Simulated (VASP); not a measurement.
# LiF: MP2 energy, by NBANDSHIGH

LiF, Fm-3m (no. 225), 2 atoms in the cell. HF, MP2; PAW potentials F_GW, Li_sv_GW (PBE set).

| NBANDSHIGH | MP2 correlation energy (eV) | Exchange part of the second-order energy (eV) | Total energy in Hartree-Fock (eV) | Total energy in MP2 (eV) | Time (s) |
|---|---|---|---|---|---|
| 10 | -3.379 | 1.274 | -14.129 | -17.508 | 13 |
| 20 | -4.991 | 2.131 | -14.129 | -19.120 | 13 |
| 35 | -5.885 | 2.679 | -14.129 | -20.014 | 13 |
| 55 | -6.175 | 2.869 | -14.129 | -20.304 | 12 |
| 80 | -6.302 | 2.953 | -14.129 | -20.431 | 13 |
| 125 | -6.376 | 2.991 | -14.129 | -20.505 | 13 |

Limits: The primitive cell is sampled at Gamma alone, so every total energy is off by electronvolts; only differences at like settings carry meaning.

## Input of the first row

INCAR.step1:
```
SYSTEM = LiF
ISMEAR = 0
SIGMA = 0.001
EDIFF = 1E-6
PREC = Accurate
LASPH = .True.
LREAL = .False.
LCHARG = .False.
ISYM = -1
ENCUT = 550
GGA = PE
LWAVE = .True.
ALGO = Normal
```

INCAR.step2, as INCAR.step1 but for:
```
- EDIFF = 1E-6
- ALGO = Normal
+ EDIFF = 1E-7
+ LHFCALC = .True.
+ AEXX = 1.0
+ ALDAC = 0.0
+ AGGAC = 0.0
+ HFRCUT = -1
+ PRECFOCK = Fast
+ ALGO = All
```

INCAR.step3, as INCAR.step2 but for:
```
- EDIFF = 1E-7
- ALGO = All
+ EDIFF = 1E-8
+ ALGO = Exact
+ NELM = 1
+ NBANDS = 531
```

INCAR.step4, as INCAR.step3 but for:
```
- EDIFF = 1E-8
- ALGO = Exact
- NELM = 1
- NBANDS = 531
+ ALGO = MP2NO
+ LAPPROX = .True.
+ NBANDS = 532
```

INCAR.step5, as INCAR.step4 but for:
```
- ALGO = MP2NO
- LAPPROX = .True.
- NBANDS = 532
+ ALGO = Subrot
+ NELM = 1
+ NBANDS = 10
+ NBANDSHIGH = 10
```

INCAR.step6, as INCAR.step5 but for:
```
- HFRCUT = -1
- LWAVE = .True.
- ALGO = Subrot
- NELM = 1
+ LWAVE = .False.
+ ALGO = MP2
+ LMAXFOCKAE = 4
```

KPOINTS:
```
k-points
0
Gamma
  1 1 1
```

POSCAR:
```
LiF
1.0
    0.0000000000      2.0140000000      2.0140000000
    2.0140000000      0.0000000000      2.0140000000
    2.0140000000      2.0140000000      0.0000000000
F Li
1 1
Direct
    0.5000000000      0.5000000000      0.5000000000
    0.0000000000      0.0000000000      0.0000000000
```

Commands (each step's output is kept before the next begins):
```
cat potpaw_PBE.64/F_GW/POTCAR potpaw_PBE.64/Li_sv_GW/POTCAR > POTCAR
cp INCAR.step1 INCAR
mpirun -np 4 vasp_std > vasp.out
cp INCAR.step2 INCAR
mpirun -np 4 vasp_std > vasp.out
cp INCAR.step3 INCAR
mpirun -np 4 vasp_std > vasp.out
cp INCAR.step4 INCAR
mpirun -np 4 vasp_std > vasp.out
cp WAVECAR.FNO WAVECAR
cp INCAR.step5 INCAR
mpirun -np 4 vasp_std > vasp.out
cp INCAR.step6 INCAR
mpirun -np 4 vasp_std > vasp.out
```

Changes of the last row against the first:
```
(steps 5 and 6)
- NBANDS = 10
- NBANDSHIGH = 10
+ NBANDS = 125
+ NBANDSHIGH = 125
```

VASP 6.6.1 took 13 s on 4 cores (Intel Xeon Platinum 8259CL @ 2.50GHz (Skylake/Cascade Lake)), a shared host.
